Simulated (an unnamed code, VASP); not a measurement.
**Cross-check of TaInS3 between VASP and the unnamed code**

Wanted: the spread between two codes on one cell, functional and k mesh. The cell is generated by rule, not measured, and may not be a known phase. The cell is taken from a series of runs on this material, whose earlier steps may have relaxed, scaled, displaced or heated it; both programs get it as it stands.

Method: plane waves, with VASP 6.6.1 beside it; PBE, in the unnamed code.

The structure was built from a prototype and need not be the compound's stable phase.

**1. The structure**

The structure is orthorhombic, space group Imma (No. 74). The conventional cell has a = 6.870 Å, b = 9.715 Å, c = 6.870 Å, α = 90.00°, β = 90.00°, γ = 90.00°. In has 5 S at 3.29 to 3.37 Å nearest. Nearest to Ta lie 6 S at 2.43 Å. S has 2 Ta at 2.43 Å nearest. Nearest to S lie 2 Ta at 2.43 Å. Farther neighbours and most contacts between anions are not listed.

Coordinates:

```xyz
10
Lattice="4.8576 4.8576 0.0000 4.8576 0.0000 4.8576 4.8576 0.0000 -4.8576" Properties=species:S:1:pos:R:3 pbc="T T T"
In    4.8576    0.0000    4.8576
In    4.8576    0.0000    0.0000
Ta    7.2864    2.4288   -2.4288
Ta    7.2864    2.4288    2.4288
S     2.5278    2.3298    0.0000
S     7.1874    2.5278    0.0000
S     7.2864    0.0000    2.3298
S     7.2864    0.0000   -2.3298
S     9.7152    2.4288    2.3298
S     9.7152    2.4288   -2.3298
```

**2. VASP: single point, PBE, pair 1**

A single point takes one fixed geometry, so differences don't come from the geometry; what else differs is listed under the comparison.

Lines of VASP's logs that name or quote its potential files are left out.

The input, INCAR:

```
SYSTEM = TaInS3
PREC = Accurate
ENCUT = 500
EDIFF = 1E-06
NELM = 120
ISMEAR = 1
SIGMA = 0.2
LREAL = .FALSE.
ALGO = Normal
GGA = PE
NBANDS = 52
LASPH = .TRUE.
LORBIT = 11
LWAVE = .FALSE.
LCHARG = .FALSE.
ISIF = 2
GGA_COMPAT = .FALSE.
KPAR = 2
```

The input, POSCAR:

```
TaInS3
1.0
    4.8575955774      4.8575955774      0.0000000000
    4.8575955774      0.0000000000      4.8575955774
    4.8575955774      0.0000000000     -4.8575955774
In Ta S
2 2 6
Direct
    0.0000000000      1.0000000000      0.0000000000
    0.0000000000      0.5000000000      0.5000000000
    0.5000000000      0.2500000000      0.7500000000
    0.5000000000      0.7500000000      0.2500000000
    0.4796205864      0.0203794136      0.0203794136
    0.5203794136      0.4796205864      0.4796205864
    0.0000000000      0.9898102932      0.5101897068
    0.0000000000      0.5101897068      0.9898102932
    0.5000000000      0.9898102932      0.5101897068
    0.5000000000      0.5101897068      0.9898102932
```

The input, KPOINTS:

```
Automatic mesh
0
Gamma
8 8 8
0 0 0
```

Potentials, in the order of the species: In_d, Ta_pv and S (PBE family, release 64).

Started as:

```console
> mpirun -np 2 vasp_std
```

Numbers of over 12 decimals in the logs are rounded to 6 here.

Output:

```text
[banner, memory and clock lines left out]
running    2 mpi-ranks, on    1 nodes
 distrk:  each k-point on    1 cores,    2 groups
 distr:  one band on    1 cores,    1 groups

 POSCAR found type information on POSCAR InTaS
 POSCAR found :  3 types and      10 ions
 LDA part: xc-table for (Slater+PW92), standard interpolation
 POSCAR, INCAR and KPOINTS ok, starting setup
 FFT: planning ... GRIDC
 FFT: planning ... GRID_SOFT
 FFT: planning ... GRID
 WAVECAR not read
 entering main loop
       N       E                     dE             d eps       ncg     rms          rms(c)
DAV:   1     0.850091950739E+03    0.85009E+03   -0.37803E+04  9904   0.162E+03
DAV:   2     0.679458245863E+02   -0.78215E+03   -0.75360E+03 10344   0.435E+02
DAV:   3    -0.565409466517E+02   -0.12449E+03   -0.11886E+03 12564   0.168E+02
DAV:   4    -0.650419740717E+02   -0.85010E+01   -0.83920E+01 12308   0.435E+01
DAV:   5    -0.654893755509E+02   -0.44740E+00   -0.44628E+00 15268   0.104E+01    0.259E+01
DAV:   6    -0.595388283379E+02    0.59505E+01   -0.25171E+01 13264   0.207E+01    0.128E+01
DAV:   7    -0.593005350866E+02    0.23829E+00   -0.34338E+00 12780   0.858E+00    0.825E+00
DAV:   8    -0.592134360053E+02    0.87099E-01   -0.84767E-01 13208   0.437E+00    0.137E+00
DAV:   9    -0.591879961385E+02    0.25440E-01   -0.18508E-01 12172   0.196E+00    0.577E-01
DAV:  10    -0.591872287858E+02    0.76735E-03   -0.17346E-02 13280   0.713E-01    0.296E-01
DAV:  11    -0.591880059286E+02   -0.77714E-03   -0.27142E-03 13664   0.227E-01    0.134E-01
DAV:  12    -0.591875687993E+02    0.43713E-03   -0.30041E-03 12504   0.202E-01    0.712E-02
DAV:  13    -0.591874969198E+02    0.71879E-04   -0.31173E-04 11628   0.772E-02    0.266E-02
DAV:  14    -0.591875023240E+02   -0.54042E-05   -0.20714E-05 13460   0.258E-02    0.147E-02
DAV:  15    -0.591874966025E+02    0.57215E-05   -0.13204E-05 11200   0.149E-02    0.326E-03
DAV:  16    -0.591874966490E+02   -0.46545E-07   -0.17905E-06  8928   0.549E-03
   1 F= -.59187497E+02 E0= -.59186046E+02  d E =-.435177E-02
```

OUTCAR, selected parts (step 2):

```text
ion  position               nearest neighbor table
   1  0.000  0.000  0.000-   6 3.29   7 3.37   8 3.37   9 3.37  10 3.37
   2  0.000  0.500  0.500-   5 3.29   7 3.37   8 3.37   9 3.37  10 3.37
   3  0.500  0.250  0.750-   7 2.43   9 2.43  10 2.43   8 2.43   5 2.43   6 2.43
   4  0.500  0.750  0.250-   8 2.43   9 2.43  10 2.43   7 2.43   5 2.43   6 2.43
   5  0.480  0.020  0.020-   3 2.43   4 2.43   2 3.29
   6  0.520  0.480  0.480-   3 2.43   4 2.43   1 3.29
   7  0.000  0.990  0.510-   4 2.43   3 2.43   1 3.37   2 3.37
   8  0.000  0.510  0.990-   3 2.43   4 2.43   1 3.37   2 3.37
   9  0.500  0.990  0.510-   3 2.43   4 2.43   2 3.37   1 3.37
  10  0.500  0.510  0.990-   3 2.43   4 2.43   2 3.37   1 3.37

  LATTYP: Found a face centered cubic cell.
 ALAT       =     9.7151911548

 Subroutine GETGRP returns: Found  8 space group operations
 (whereof  4 operations were pure point group operations)

The static configuration has the point symmetry C_2v.
 The point group associated with its full space group is D_2h.

 Found     95 irreducible k-points:

   k-points           NKPTS =     95   k-points in BZ     NKDIM =     95   number of bands    NBANDS=     52

   dimension x,y,z NGX =    50 NGY =   50 NGZ =   50
   dimension x,y,z NGXF=   100 NGYF=  100 NGZF=  100

   ENCUT  =  500.0 eV  36.75 Ry    6.06 a.u.  12.53 12.53 12.53*2*pi/ulx,y,z

   NELECT =      84.0000    total number of electrons

 k-points in reciprocal lattice and weights: Automatic mesh
   0.00000000  0.00000000  0.00000000       0.002
   0.12500000  0.00000000  0.00000000       0.008
   0.00000000 -0.12500000  0.12500000       0.004
   0.25000000  0.00000000  0.00000000       0.008
   0.00000000 -0.25000000  0.25000000       0.004
   0.37500000  0.00000000  0.00000000       0.008
   0.00000000 -0.37500000  0.37500000       0.004
   0.50000000  0.00000000  0.00000000       0.004
   0.00000000  0.50000000  0.50000000       0.002
[...]
-0.25000000  0.25000000  0.25000000       0.008
   0.50000000  0.25000000 -0.25000000       0.004

 average (electrostatic) potential at core
       1 -96.0266       2 -96.0266       3 -39.6287       4 -39.6287       5 -86.7103
       6 -86.7103       7 -86.7144       8 -86.7144       9 -86.7144      10 -86.7144

 E-fermi :   4.3258

 k-point     1 :       0.0000    0.0000    0.0000
  band No.  band energies     occupation
    ...
     39       3.5203      2.00000
     40       3.8808      2.00724
     41       3.8890      2.00844
     42       3.9154      2.01348
     43       4.3519      0.78155
     44       4.4142      0.32698
     45       4.4152      0.32054
     46       6.2106     -0.00000
     47       6.2859     -0.00000
     48       6.7395     -0.00000
    ...

 k-point     2 :       0.1250    0.0000    0.0000
  band No.  band energies     occupation
    ...
     39       3.4092      2.00000
     40       3.9021      2.01071
     41       4.1877      1.91309
     42       4.2021      1.85606
     43       4.3575      0.73524
     44       4.5895     -0.06853
     45       4.6011     -0.06519
     46       6.2157     -0.00000
     47       6.5402     -0.00000
     48       6.5761     -0.00000
    ...

 k-point     3 :       0.0000   -0.1250    0.1250
  band No.  band energies     occupation
    ...
     39       3.4025      2.00000
     40       3.8814      2.00731
     41       4.1629      1.98731
     42       4.2520      1.57982
     43       4.3576      0.73469
     44       4.5866     -0.06919
     45       4.6173     -0.05901
     46       6.2498     -0.00000
     47       6.4691     -0.00000
     48       6.6488     -0.00000
    ...

  Total       -0.4062770     -0.4062770     -0.5163180     -0.0828251      0.0000000      0.0000000
  in kB       -2.8394794     -2.8394794     -3.6085586     -0.5788665      0.0000000      0.0000000
  external PRESSURE =      -3.0958392 kB  Pullay stress =       0.0000000 kB

  energy-cutoff  :      500.00
  volume of cell :      229.24
      direct lattice vectors                 reciprocal lattice vectors
     4.857595577  4.857595577  0.000000000     0.000000000  0.205863165  0.000000000
     4.857595577  0.000000000  4.857595577     0.102931583 -0.102931583  0.102931583
     4.857595577  0.000000000 -4.857595577     0.102931583 -0.102931583 -0.102931583

 POSITION                                       TOTAL-FORCE (eV/Angst)
 -----------------------------------------------------------------------------------
      0.00000      0.00000      0.00000        -0.002175      0.002175      0.000000
      4.85760      0.00000      0.00000         0.002175     -0.002175      0.000000
      7.28639      2.42880     -2.42880         0.000000      0.000000      0.000000
      7.28639      2.42880      2.42880        -0.000000      0.000000     -0.000000
      2.52779      2.32980      0.00000         0.103805     -0.103805      0.000000
      7.18740      2.52779      0.00000        -0.103805      0.103805      0.000000
      7.28639      0.00000      2.32980         0.000000     -0.000000     -0.107666
      7.28639      0.00000     -2.32980         0.000000      0.000000      0.107666
      9.71519      2.42880      2.32980         0.000000      0.000000     -0.107666
      9.71519      2.42880     -2.32980         0.000000      0.000000      0.107666
 -----------------------------------------------------------------------------------
    total drift:                                0.000000      0.000000     -0.000000

  FREE ENERGIE OF THE ION-ELECTRON SYSTEM (eV)
  ---------------------------------------------------
  free  energy   TOTEN  =       -59.1874966490 eV

  energy  without entropy=      -59.1831448833  energy(sigma->0) =      -59.18604606

 total charge
# of ion       s       p       d       tot
------------------------------------------
    1        1.178   0.145   9.853  11.176
    2        1.178   0.145   9.853  11.176
    3        0.304   6.205   2.171   8.681
    4        0.304   6.205   2.171   8.681
    5        1.337   2.406   0.000   3.743
    6        1.337   2.406   0.000   3.743
    7        1.337   2.406   0.000   3.744
    8        1.337   2.406   0.000   3.744
    9        1.337   2.406   0.000   3.744
   10        1.337   2.406   0.000   3.744
--------------------------------------------------
tot         10.990  27.136  24.048  62.174

[... 3 further parts left out ...]
```

The run ends at a pressure of -0.31 GPa, with forces up to 0.15 eV/Å.

**3. The unnamed code: single point, PBE, pair 1**

The unnamed code runs on its PAW soft_1 files.

The same cell, functional, mesh and smearing now go to the unnamed code, which takes its cutoff from its data sets.

The input, input.yaml:

```yaml
crystal:
  lattice:
    - [4.8575955774, 4.8575955774, 0.0]
    - [4.8575955774, 0.0, 4.8575955774]
    - [4.8575955774, 0.0, -4.8575955774]
  atoms:
    - { symbol: In, position: [0.0, 0.0, 1.0] }
    - { symbol: In, position: [0.0, 0.5, 0.5] }
    - { symbol: Ta, position: [0.5, 0.25, 0.75] }
    - { symbol: Ta, position: [0.5, 0.75, 0.25] }
    - { symbol: S, position: [0.4796205864, 0.0203794136, 1.0203794136] }
    - { symbol: S, position: [0.5203794136, 0.4796205864, 0.4796205864] }
    - { symbol: S, position: [0.0, -0.0101897068, 0.5101897068] }
    - { symbol: S, position: [0.0, 0.5101897068, -0.0101897068] }
    - { symbol: S, position: [0.5, -0.0101897068, 0.5101897068] }
    - { symbol: S, position: [0.5, 0.5101897068, -0.0101897068] }
kpoints:
  mp_grid: { grid: [8, 8, 8] }
hamiltonian:
  xc: pbe
  pseudopotentials: { kind: paw, paw: { folder: soft_1 } }
scf:
  occupations: { method: methfessel_paxton, width: 0.2 }
output:
  forces: true
  stress: true
  eigenvalues: true
```

Started as:

```console
> dft run input.yaml --threads 4 --pin off --max-ram 16384MiB --backend cpu --events-out ev --progress --plain --runs-dir out
```

Output:

```text
Engine: dft, aarch64-unknown-linux-gnu
Pseudopotentials: kind: paw
Pseudopotential: In, paw, valence charge 13, recommended cutoff 420 eV (normal), soft_1/In.paw
Pseudopotential: Ta, paw, valence charge 13, recommended cutoff 420 eV (normal), soft_1/Ta.paw
Pseudopotential: S, paw, valence charge 6, recommended cutoff 420 eV (normal), soft_1/S.paw
Functional definition: PBE
  parameter kappa = 0.804
  parameter beta = 0.066725
  exchange = pbe_x(kappa = kappa, mu = beta*pi^2/3)
  correlation = pbe_c(beta = beta)
Crystal: 10 atoms, lattice volume = 229.242 Å³
Basis set: ecut = 420 eV, 4477 PW (Γ), exchange–correlation on 96×96×96 points (8 copies of the dense FFT grid, shifted against one another)
Bands: 54, of which v1, the nominal top of the filled ones, is band 44 counted from 1 (43 counted from 0)
Symmetry: 8 space group operations
Space group: Imma (ITA 74), of the structure as read, at distance tolerance 6.1e-5 Å
k-points: 95 of 512
Non-local potential: In, projectors of the file, l = 0: 2, l = 1: 2, l = 2: 2, l = 3: 1
Non-local potential: Ta, projectors of the file, l = 0: 3, l = 1: 2, l = 2: 2, l = 3: 1
Non-local potential: S, projectors of the file, l = 0: 2, l = 1: 2, l = 2: 1
PAW form: soft (Blöchl's): semilocal exchange-correlation on the pseudo side does not see the compensation charge
PAW one-centre angular grid: In, 590 points (default); XC on 64 Gauss nodes
PAW one-centre angular grid: Ta, 590 points (default); XC on 64 Gauss nodes
PAW one-centre angular grid: S, 110 points (default); XC on 64 Gauss nodes
Initial density: superposition of atomic densities (chi_scale 0.1, normalization cell, long waves kept (reshape's long-wave potential 0.00 eV rms))
Initial wavefunctions: pseudopotential atomic-orbital guess
Functional: x = pbe(κ = 0.804, μ = 0.219515), c = pbe(β = 0.066725)
SCF iter   1: F=—  HF=-36480.867507 eV  |F-HF|=—  |Δ(HF+E_count)|=         —  Δρ=2.55e-2  dr2=1.36e0  ethr=3.10e-3  ⟨swp⟩=6.2  Hψ=20335  notcnv=0  defer=1
preconditioner: auto → Kerker (q_TF=auto, 2.326 Å⁻¹)  [metal: Δε(μ)=0.009 eV  Ē_g=9.819 eV  σ=0.200 eV  W_gap=0.04  n_scr=58 (ndim 8)  ℏωp=20.8 eV  f_vac=0.000  D(μ)=4.36/eV (n_scr^D=26)]
SCF iter   2: F=—  HF=-36480.628568 eV  |F-HF|=—  |Δ(HF+E_count)|=   2.39e-1  S|Δr|=    0.00e0  Δρ=1.54e-2  dr2=5.73e-1  ethr=1.54e-3  ⟨swp⟩=1.0  Hψ=5985  notcnv=0  defer=1
SCF iter   3: F=—  HF=-36480.504123 eV  |F-HF|=—  |Δ(HF+E_count)|=   1.24e-1  S|Δr|=    0.00e0  Δρ=3.44e-3  dr2=4.77e-2  ethr=6.51e-4  ⟨swp⟩=2.2  Hψ=6994  notcnv=0  defer=1
SCF iter   4: F=—  HF=-36480.500338 eV  |F-HF|=—  |Δ(HF+E_count)|=   3.78e-3  S|Δr|=    0.00e0  Δρ=1.27e-3  dr2=7.41e-3  ethr=5.42e-5  ⟨swp⟩=2.3  Hψ=8854  notcnv=0  defer=87
SCF iter   5: F=—  HF=-36480.501128 eV  |F-HF|=—  |Δ(HF+E_count)|=   7.90e-4  S|Δr|=    0.00e0  Δρ=4.45e-4  dr2=1.26e-3  ethr=8.43e-6  ⟨swp⟩=2.0  Hψ=6599  notcnv=0  defer=87
SCF iter   6: F=—  HF=-36480.501268 eV  |F-HF|=—  |Δ(HF+E_count)|=   1.40e-4  S|Δr|=    0.00e0  Δρ=1.10e-4  dr2=2.76e-5  ethr=1.43e-6  ⟨swp⟩=2.0  Hψ=6757  notcnv=0  defer=105
SCF iter   7: F=—  HF=-36480.501230 eV  |F-HF|=—  |Δ(HF+E_count)|=   3.81e-5  S|Δr|=    0.00e0  Δρ=2.48e-5  dr2=1.70e-6  ethr=3.14e-8  ⟨swp⟩=2.0  Hψ=7599  notcnv=0  defer=200
SCF iter   8: F=—  HF=-36480.501231 eV  |F-HF|=—  |Δ(HF+E_count)|=   1.40e-6  S|Δr|=    0.00e0  Δρ=6.04e-6  dr2=1.16e-7  ethr=1.94e-9  ⟨swp⟩=2.1  Hψ=7631  notcnv=0  defer=200
SCF iter   9: F=-36480.501231 eV  HF=-36480.501231 eV  |F-HF|=1.43e-9  |Δ(HF+E_count)|=   7.46e-8  S|Δr|=    0.00e0  Δρ=1.28e-6  dr2=7.52e-9  ethr=1.14e-10  ⟨swp⟩=11.9  Hψ=23154  notcnv=0
SCF 1 converged in 9 iterations: F = -36480.501231 eV  dr2 = 7.52e-9
  greatest PAW one-centre occupation: 0.999 electrons in one spin orbital (limit 2), on the Ta atom at site 3 (counted from 0), in its partial waves of l = 0
SCF converged after 9 iterations
Stability not checked: this state was not tested for a lower state beside it, because cold or Methfessel-Paxton smearing, or corrected tetrahedra, fill the levels in a way that the test cannot read (fill_not_monotonic; see scf.lower_state_search)
Free energy (F): -36480.501231 eV
Harris-Foulkes:  -36480.501231 eV  (|F-HF|=1.43e-9)
Internal energy: -36480.496856 eV  (E = F + TS)
E sigma→0 (E₀):  -36480.500137 eV
Entropy (-TS):   -0.004375 eV (-0.438 meV/atom)
Fermi energy:    7.666698 eV
--- Per-component energies (eV) ---
  E_band       = -557.727467
  E_kinetic    = 1837.123241
  E_local      = -5020.640996  (includes V_loc(G=0)·N_el)
  E_nonlocal   = 838.417217
  E_hartree    = 1862.324736
  E_xc         = -1460.682727
  E_vxc        = -1139.303876  (∫ρ·V_xc dr)
  E_paw        = -28666.141651  (= ΣΔE_a)
  E_vpaw       = -797.973975  (= ΣTr[D̂ρ^β])
  E_aug_tail   = 0.000479  (compensation charges beyond the density's cutoff)
  E_ewald      = -5870.897154
  E_smearing   = -0.004375  (= −TS)
  E_closure    = -0.000000  (closes the sum)
  Σ components = -36480.501231   (vs F -36480.501231, Δ=0.00e0)
--- Forces (eV/Å), atoms counted from 1 ---
  atom   1  In    -0.00218018     0.00218018     0.00000000
  atom   2  In     0.00218018    -0.00218018     0.00000000
  atom   3  Ta     0.00000000     0.00000000     0.00000000
  atom   4  Ta     0.00000000     0.00000000    -0.00000000
  atom   5  S      0.10257181    -0.10257181     0.00000000
  atom   6  S     -0.10257181     0.10257181     0.00000000
  atom   7  S      0.00000000     0.00000000    -0.10639502
  atom   8  S      0.00000000     0.00000000     0.10639502
  atom   9  S     -0.00000000    -0.00000000    -0.10639502
  atom  10  S     -0.00000000    -0.00000000     0.10639502
  max |Σ_I F_I| component: 1.73e-18 eV/Å
--- Stress (GPa, compression-positive) ---
       -0.269993      -0.057832       0.000000
       -0.057832      -0.269993       0.000000
        0.000000       0.000000      -0.346260
  P = ⅓ Tr σ = -0.2954 GPa (-2.954 kbar)
--- Band table (eV; the first three rows and the last of 95) ---
  k-point 0: bands = [... 40 lower, 6.8457, 7.2237, 7.2319, 7.2584, 7.6935, 7.7559, 7.7569, 9.5554, ... 6 higher]
  k-point 1: bands = [... 40 lower, 6.6853, 7.5519, 7.5814, 7.6187, 7.6404, 7.7137, 7.7330, 9.7224, ... 6 higher]
  k-point 2: bands = [... 40 lower, 6.5874, 7.3388, 7.3749, 7.4767, 8.2033, 8.2069, 8.2433, 9.5680, ... 6 higher]
  k-point 94: bands = [... 40 lower, 6.7603, 6.7603, 7.2901, 7.2901, 8.8924, 8.8924, 9.9391, 9.9391, ... 6 higher]
```

Wall time 16 s (4 threads of Arm Neoverse V1, shared host); peak memory 1.2 GiB.

Reading the cycles: dr2 is the Hartree energy of the density residual (eV), the measure of convergence; HF is the Harris–Foulkes estimate of the energy, which meets the free energy F at convergence.

The run ends at a pressure of -0.30 GPa, with forces up to 0.15 eV/Å.

**4. Differences**

Known differences besides the potentials themselves: the data sets hold 88 valence electrons in the unnamed code (on its PAW soft_1 files) and 84 in VASP; the cutoff is 420 eV in the unnamed code and 500 eV in VASP. Total energies have different zeros and are not compared.

Both answers:

```
      quantity  unnamed  VASP  difference
pressure (GPa)   -0.30  -0.31       +0.01
```

Forces (eV/Å; atoms numbered as in POSCAR):

```
atom       unnamed x, y, z          VASP x, y, z
 In1  -0.002, 0.002, 0.000  -0.002, 0.002, 0.000
 In2  0.002, -0.002, 0.000  0.002, -0.002, 0.000
 Ta3   0.000, 0.000, 0.000   0.000, 0.000, 0.000
 Ta4   0.000, 0.000, 0.000   0.000, 0.000, 0.000
  S5  0.103, -0.103, 0.000  0.104, -0.104, 0.000
  S6  -0.103, 0.103, 0.000  -0.104, 0.104, 0.000
  S7  0.000, 0.000, -0.106  0.000, 0.000, -0.108
  S8   0.000, 0.000, 0.106   0.000, 0.000, 0.108
  S9  0.000, 0.000, -0.106  0.000, 0.000, -0.108
 S10   0.000, 0.000, 0.106   0.000, 0.000, 0.108
```

The forces differ by 0.7 meV/Å r.m.s., which is 1.2 % of the r.m.s. force of 0.055 eV/Å (both taken over all components).

(Continued in part 2 of 2.)

[Lines on the potential files, build, host, timing and source positions are cut from VASP's logs without a mark.]

[Logs are printed without paths, hosts, clocks, repeated set-up lines and the standing remarks that a program may print on its own settings, such as how far it seeks lower states.]

[Hosts, paths, dates, database ids (printed as entryN), source tags and the programs' standing remarks are cut or masked in the printed files.]

[VASP runs that did not converge can be left out without a line of their own.]
